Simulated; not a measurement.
LuN (rocksalt), relaxed with r2SCAN, was run under altered settings. All numbers are computed, without spin polarisation but where a row says otherwise.

```yaml
crystal:
  lattice:
    - [0.00000, 2.36891, 2.36891]
    - [2.36891, 0.00000, 2.36891]
    - [2.36891, 2.36891, 0.00000]
  atoms:
    - { symbol: Lu, position: [0.00000, 0.00000, 0.00000] }
    - { symbol: N, position: [0.50000, 0.50000, 0.50000] }
```

The base run's other keys:
```yaml
kpoints:
  mp_grid: { grid: [4, 4, 4] }
hamiltonian:
  xc: hse06
scf:
  occupations: { method: fermi_dirac, width: 0.02 }
  n_extra_bands: 4
```

It takes 21 iterations with 531 plane waves at 420 eV and 8 k points, and leaves a mean stress of +3.18 GPa. The gap over this mesh is 0.838 eV. It ran on 4 threads of Arm Neoverse V1, with other jobs on the host.

Outcomes, with energy and stress as changes against the base:

| setting | outcome | ΔF (meV/atom) | Δ mean stress (GPa) | gap on the mesh (eV) | iterations | wall time |
| --- | --- | --- | --- | --- | --- | --- |
| scf.exx.ecutfock_ratio: 4 | converged | 0.0 | 0.0 | 0.838 | 21 | 4.5 s |
| PBE hybrid, exx coeff 0.05, omega 0.5 1/Å | converged, warned | – | -0.5 | none | 18 | 3.9 s |
| PBE hybrid, exx coeff -0.2, omega 0.5 1/Å | refused | – | – | – | – | 0.01 s |
| PBE hybrid, exx coeff 0.5, omega 0.1 1/Å | converged | – | -1.5 | 2.637 | 28 | 5.8 s |
| scf.n_bands: 12 | refused | – | – | – | – | 0.01 s |

A dash marks a value that wasn't obtained or can't be compared. Stress is positive in compression. The base took 4.7 s.

- PBE hybrid, exx coeff 0.05, omega 0.5 1/Å. That is 5 % exact exchange, screened with ω = 0.5 1/Å, against HSE06's 25 % screened at 0.208 1/Å. The mean stress moves by -0.5 GPa and the gap on the mesh by -0.866 eV (no gap is left). Totals of different functionals aren't comparable. Warned: filled band counts differ across k points.
- PBE hybrid, exx coeff -0.2, omega 0.5 1/Å. The program doesn't start. Error: invalid value for `hamiltonian.xc.exx.coeff`: must be finite and in (0, 1]; got -0.2
- PBE hybrid, exx coeff 0.5, omega 0.1 1/Å. That is 50 % exact exchange, screened with ω = 0.1 1/Å, against HSE06's 25 % screened at 0.208 1/Å. The mean stress moves by -1.5 GPa and the gap on the mesh by +1.800 eV (to 2.637). Totals of different functionals aren't comparable. The program warns that on this mesh the truncation of the exchange isn't bounded, so part of the change can be an error of the mesh.
- scf.n_bands: 12. The input is refused before any iteration. Error: YAML parse error: line 16 column 3: unknown field `n_bands`, expected one of max_iter, algorithm, n_extra_bands, self_checks, convergence, lower_state_search, omitted_lower_state_checks, lower_solution_reach, mixing, occupations, eigensolver, initial_density, exx

Within 1 meV an atom, 0.1 GPa and 0.005 eV of the base stay: scf.exx.ecutfock_ratio: 4.

The runs are scalar-relativistic, without spin-orbit coupling.

The stress of a hybrid is loosely converged in these runs.

The meshes of the hybrids are coarse, so their gaps aren't converged to the digits shown.
